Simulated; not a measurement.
## Slab of hcp Ti (10-10), 4 layers

The slab is cut from the hcp crystal, the stable phase, as relaxed on PAW files (17.31 Å³/atom), with 16 Å of vacuum and a dipole correction:

```yaml
crystal:
  lattice:
    - [2.93558, 0.00000, 0.00000]
    - [0.00000, 4.63806, 0.00000]
    - [0.00000, 0.00000, 19.38970]
  atoms:
    - { symbol: Ti, position: [0.00000, 0.75000, 0.41259] }
    - { symbol: Ti, position: [0.50000, 0.25000, 0.45629] }
    - { symbol: Ti, position: [0.50000, 0.75000, 0.54371] }
    - { symbol: Ti, position: [0.00000, 0.25000, 0.58741] }
```

All numbers are r²SCAN results (scalar-relativistic) from the program, with a Γ-centred 14×9×1 k mesh, Fermi–Dirac smearing of 0.05 eV, no spin polarisation. Methods: LAPW: all electrons, basis error target 1 meV/atom; PAW: frozen-core files, cutoff 500 eV.

The bulk energy comes from a cell in the slab's orientation on a 14×9×8 mesh. The surface energy is (E(slab) − N·E(bulk))/2A at zero smearing, the mean of both faces; thin slabs carry quantum-size effects.

The PAW files were made under PBE.

Task: As cut, the LAPW slab lies 3.920 eV above 4 atoms of bulk. What surface energy is that?

Result: Over two faces of 13.62 Å² it is 143.9 meV/Å², and times 16.02 J/m² per eV/Å² that gives γ = 2.306 J/m².

| method | γ as cut (J/m²) | γ relaxed (J/m²) | Φ as cut (eV) | Φ relaxed (eV) |
| --- | --- | --- | --- | --- |
| LAPW | 2.306 | 2.247 | 3.87 | 4.02 |
| PAW | 2.304 | 2.244 | 3.87 | 4.02 |

Task: How do the spacings between the planes relax?

Result: From the bottom face up: d12 -5.8 % of 0.847 Å, d23 -9.6 % of 1.695 Å, d34 -5.8 % of 0.847 Å.

Task: What changes if the images along the normal are cut off in place of the dipole correction?

Result: LAPW then gives: no gap, work function 4.02 eV; PAW: no gap, work function 4.02 eV.

Task: A field of 0.5 V/Å is applied along the normal, atoms held. What follows?

Result: LAPW finds an induced dipole of 0.2762 e·Å a cell (PAW 0.2762), that is 7.34 Å for 4πα over the area, against 3.13 Å between the outer atoms.

Task: In the relaxed 1×1 cell, replace the outer, then the middle Ti by V, which changes a whole layer. What shift does this Z+1 picture give?

Result: E(outer) − E(middle) = +0.34 eV by LAPW and +0.34 eV by PAW; a positive value puts the surface line at higher binding energy.

Time and hardware: 14 timed runs behind this (inputs of 4 atoms) took 30 s to 4.6 min of wall time each (median 85 s), on one thread of Intel Xeon Platinum 8488C (Sapphire Rapids). Launch command: `dft run input.yaml --threads 1 --pin off --max-ram 3584MiB --backend cpu --events-out ev --progress --plain --runs-dir out`. The hosts were shared, so the times are rough. The program was a development build.
